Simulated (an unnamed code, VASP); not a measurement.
## MgF2: VASP beside the unnamed code

Contents of INCAR:

```
SYSTEM = MgF2
PREC     = Accurate       ! precision mode
ENCUT    = 520            ! plane-wave cutoff, eV
EDIFF    = 1E-8           ! SCF threshold, eV
ISMEAR   = -1             ! smearing method
SIGMA    = 0.02           ! smearing width, eV
LREAL    = .False.        ! projectors in reciprocal space
LASPH    = .True.         ! aspherical terms in the spheres
NELM     = 80             ! most SCF steps
ALGO     = Normal         ! electronic algorithm
ISIF     = 2              ! what is computed and relaxed
LWAVE    = .False.        ! write WAVECAR
LCHARG   = .False.        ! write CHGCAR
METAGGA  = R2SCAN         ! meta-GGA
LMIXTAU  = .True.       
LEFG     = .True.       
NBANDS   = 44             ! bands
```

Contents of KPOINTS:

```
regular mesh
0
Gamma
  4 4 4
  0 0 0
```

The input POSCAR:

```
MgF2
1.0
    4.7615000000      0.0000000000      0.0000000000
    0.0000000000      4.7615000000      0.0000000000
    0.0000000000      0.0000000000      4.7615000000
Mg F
4 8
Direct
    0.0000000000      0.0000000000      0.0000000000
    0.5000000000      0.0000000000      0.5000000000
    0.5000000000      0.5000000000      0.0000000000
    0.0000000000      0.5000000000      0.5000000000
    0.3451000000      0.3451000000      0.3451000000
    0.1549000000      0.6549000000      0.8451000000
    0.8451000000      0.1549000000      0.6549000000
    0.6549000000      0.8451000000      0.1549000000
    0.6549000000      0.6549000000      0.6549000000
    0.8451000000      0.3451000000      0.1549000000
    0.1549000000      0.8451000000      0.3451000000
    0.3451000000      0.1549000000      0.8451000000
```

Input for the unnamed code:

```yaml
crystal:
  lattice:
    - [4.7615, 0.0, 0.0]
    - [0.0, 4.7615, 0.0]
    - [0.0, 0.0, 4.7615]
  atoms:
    - { symbol: Mg, position: [0.0, 0.0, 0.0] }
    - { symbol: Mg, position: [0.5, 0.0, 0.5] }
    - { symbol: Mg, position: [0.5, 0.5, 0.0] }
    - { symbol: Mg, position: [0.0, 0.5, 0.5] }
    - { symbol: F, position: [0.3451, 0.3451, 0.3451] }
    - { symbol: F, position: [0.1549, 0.6549, 0.8451] }
    - { symbol: F, position: [0.8451, 0.1549, 0.6549] }
    - { symbol: F, position: [0.6549, 0.8451, 0.1549] }
    - { symbol: F, position: [0.6549, 0.6549, 0.6549] }
    - { symbol: F, position: [0.8451, 0.3451, 0.1549] }
    - { symbol: F, position: [0.1549, 0.8451, 0.3451] }
    - { symbol: F, position: [0.3451, 0.1549, 0.8451] }
kpoints:
  mp_grid: { grid: [4, 4, 4] }
scf:
  occupations: { method: fermi_dirac, width: 0.02 }
hamiltonian:
  xc: r2scan
  pseudopotentials: { kind: paw }
output:
  forces: true
  stress: true
  populations: true
  efg: { quadrupole_moments_barn: { Mg: 0.1994 }, contact_densities: true }
```

Alike in both runs: task electric field gradients; functional r2SCAN; k mesh 4 × 4 × 4; occupations fermi-dirac, width 0.02 eV; no spin polarisation.

|  | VASP | unnamed code |
| --- | --- | --- |
| version | VASP 6.6.1 | unnamed code |
| potentials or method | VASP PAW PBE potentials, release 64 (Mg, F) | plane-wave PAW, scalar-relativistic |
| plane-wave cutoff (eV) | 520 | 500 |
| valence electrons in the cell | 64 | 96 |

|  | VASP | unnamed code | unnamed code less VASP |
| --- | --- | --- | --- |
| gap on the k mesh at the Fermi level (eV) | 8.87 | 8.92 | +0.046 |
| pressure (GPa) | 14.3 | 15.6 | +1.35 |
| rms of the force components (eV/Å) | 0.015 | 0.010 | -0.0044 |
| Vzz of the field gradient on the site that differs most (V/Å²) | 11.7 | 14.9 | +3.14 |

Atom by atom the forces differ by 0.004 eV/Å (rms over components). The two sets of potentials don't hold the same shells in valence.

Caveats: the PAW data sets were made with another functional, which shifts forces and pressure a little (VASP). r2SCAN opens gaps a little over a GGA but as a rule still falls short of measured ones.

Cost of the runs:

- unnamed code: 14 s of wall time on 1 thread of an Arm Neoverse V1, started by `dft run input.yaml --threads 1 --pin off --max-ram 2560MiB --backend cpu --events-out ev --progress --plain --runs-dir out`.

Each time is that of a single run on a shared host, so it is rough. A time includes anything else that the run computed. The unnamed code was a development build.
